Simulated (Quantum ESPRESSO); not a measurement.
Crystal: TiP.

```
CELL_PARAMETERS angstrom
0.00000 2.77530 2.77530
2.77530 0.00000 2.77530
2.77530 2.77530 0.00000
ATOMIC_POSITIONS crystal
Ti 0.50000 0.50000 0.50000
P 0.25000 0.25000 0.25000
```

The cell was built by a generator and needn't be a form met in nature.

- Program: Quantum ESPRESSO 7.5
- Task: phonons
- Functional: PBEsol
- Potentials or basis: GBRV 1.5 PBEsol
- Cutoff: 612 eV
- Density cutoff: 4898 eV
- k mesh: 8 × 8 × 8
- Occupations: cold, width 0.2 eV
- Spin: no spin polarisation
- Target pressure: 10 GPa
- Mixing beta: 0.5
- Most SCF iterations: 120
- SCF threshold: 4e-10 Ry

The cell and the atoms were relaxed first at 10 GPa, to 18.89 Å³/atom (a = 3.766 Å, b = 3.766 Å, c = 3.766 Å, α = 60.00°, β = 60.00°, γ = 60.00°), and the response was taken there.

Task: What is the highest optical frequency at the zone centre?

Result: 431 cm⁻¹, a mode of symmetry T2 (IR and Raman).

Optical modes at Γ, degenerate ones joined:
| cm⁻¹ | components | symmetry | active in |
| --- | --- | --- | --- |
| 431 | 3 | T2 | IR and Raman |

Caveat: the cell is more than 3 GPa from zero pressure, which shifts response properties.

Time and hardware: a run of the PBEsol phonon calculation behind this took 2.9 min (wall time) on one thread of Arm Neoverse V2. The host was shared with other jobs, which can slow a run.
